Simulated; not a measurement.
Molecular dynamics on a 2×2×2 supercell (16 atoms) of MgSe (zincblende), relaxed with r2SCAN. Forces come from PBE in a PAW code: a Nosé-Hoover thermostat at fixed volume, 1700 K, steps of 1 fs. Spin polarisation is off, nuclei are classical, and the run is far too short for thermal averages. The structure comes from a prototype and may be hypothetical.

```yaml
crystal:
  lattice:
    - [0.0, 5.9470829702, 5.9470829702]
    - [5.9470829702, 0.0, 5.9470829702]
    - [5.9470829702, 5.9470829702, 0.0]
  atoms:
    - { symbol: Mg, position: [0.0, 0.0, 0.0] }
    - { symbol: Se, position: [0.125, 0.125, 0.125] }
    - { symbol: Mg, position: [0.0, 0.0, 0.5] }
    - { symbol: Se, position: [0.125, 0.125, 0.625] }
    - { symbol: Mg, position: [0.0, 0.5, 0.0] }
    - { symbol: Se, position: [0.125, 0.625, 0.125] }
    - { symbol: Mg, position: [0.0, 0.5, 0.5] }
    - { symbol: Se, position: [0.125, 0.625, 0.625] }
    - { symbol: Mg, position: [0.5, 0.0, 0.0] }
    - { symbol: Se, position: [0.625, 0.125, 0.125] }
    - { symbol: Mg, position: [0.5, 0.0, 0.5] }
    - { symbol: Se, position: [0.625, 0.125, 0.625] }
    - { symbol: Mg, position: [0.5, 0.5, 0.0] }
    - { symbol: Se, position: [0.625, 0.625, 0.125] }
    - { symbol: Mg, position: [0.5, 0.5, 0.5] }
    - { symbol: Se, position: [0.625, 0.625, 0.625] }
kpoints:
  mp_grid: { grid: [2, 2, 2] }
hamiltonian:
  xc: pbe
scf:
  occupations: { method: fermi_dirac, width: 0.146 }
md:
  ensemble: nvt_nose_hoover
  temperature: 1700
  timestep: 1.0
  n_steps: 30
  initial_velocities: maxwell_boltzmann
  seed: 6946
```

Run as `dft run input.yaml --threads 4 --pin off --max-ram 3686MiB --backend cpu --events-out ev --progress --plain --runs-dir out`.

Q: It ran on 4 threads of Arm Neoverse N1 (shared host). About how long did it take, and what peak of host memory did it reach?

A: About 3.7 min, with a peak of 1.6 GiB.

Q: How do temperature and energy develop?

A: The temperature goes from 1700 K to 656 K in 30 fs. The thermostat hasn't had time to restore it. The atoms start on their lattice sites with kinetic energy alone, so much of it first passes into potential energy. By the last step the atoms have moved 0.25 Å in the root mean square, the drift of the whole cell taken out, 0.51 Å at most.
```
step  t (fs)  T (K)  free energy F from step 0 (meV/atom)  kinetic energy (meV/atom)  largest force (eV/Å)
   0       0   1700                                   0.0                      206.0                  0.00
   1       1   1697                                   0.3                      205.7                  0.16
   2       2   1689                                   1.4                      204.6                  0.31
   3       3   1675                                   3.1                      203.0                  0.47
   4       4   1656                                   5.4                      200.6                  0.63
   5       5   1631                                   8.3                      197.7                  0.78
   6       6   1602                                  11.8                      194.2                  0.94
   7       7   1569                                  15.9                      190.1                  1.09
   8       8   1532                                  20.4                      185.6                  1.24
   9       9   1491                                  25.4                      180.6                  1.38
  10      10   1447                                  30.8                      175.3                  1.52
  11      11   1400                                  36.5                      169.6                  1.66
  12      12   1351                                  42.5                      163.7                  1.79
  13      13   1300                                  48.7                      157.5                  1.91
  14      14   1248                                  55.0                      151.2                  2.03
  15      15   1195                                  61.4                      144.9                  2.14
  16      16   1143                                  67.8                      138.5                  2.24
  17      17   1091                                  74.2                      132.2                  2.34
  18      18   1040                                  80.4                      126.0                  2.43
  19      19    990                                  86.5                      120.0                  2.51
  20      20    943                                  92.4                      114.2                  2.58
  21      21    898                                  97.9                      108.8                  2.64
  22      22    856                                 103.1                      103.7                  2.69
  23      23    817                                 107.9                       99.0                  2.74
  24      24    782                                 112.3                       94.7                  2.77
  25      25    750                                 116.2                       90.9                  2.80
  26      26    723                                 119.6                       87.6                  2.82
  27      27    700                                 122.6                       84.8                  2.83
  28      28    681                                 125.0                       82.5                  2.83
  29      29    666                                 126.9                       80.7                  2.82
  30      30    656                                 128.3                       79.5                  2.80
```

Positions (Å) and forces (eV/Å) at step 30:
```
Mg   0.091  -0.010  -0.141    -0.588  -0.875  -0.272
Se   1.349   1.374   1.301     0.737   0.732   1.756
Mg   2.915   2.824  -0.032    -0.025   0.204   0.375
Se   4.397   4.467   1.408     0.178  -0.085  -0.705
Mg   2.853   0.081   3.089     0.275  -0.071  -0.438
Se   4.566   1.516   4.493     0.082   0.145  -1.188
Mg   5.867   3.493   3.087     0.386  -1.417   0.070
Se   7.468   4.507   4.677    -0.377   0.653  -0.158
Mg  -0.044   2.977   3.429    -0.017   0.235  -2.790
Se   1.505   4.348   4.390     1.855   1.206   0.868
Mg   2.930   5.935   2.753    -0.206  -0.071   0.690
Se   4.478   7.446   4.432    -1.851  -1.232   0.057
Mg   3.251   2.938   5.979    -0.899   0.192   0.144
Se   4.432   4.421   7.569     0.336   0.674   0.404
Mg   5.742   6.200   6.046     0.690  -1.334   0.814
Se   7.544   7.404   7.282    -0.575   1.043   0.374
```
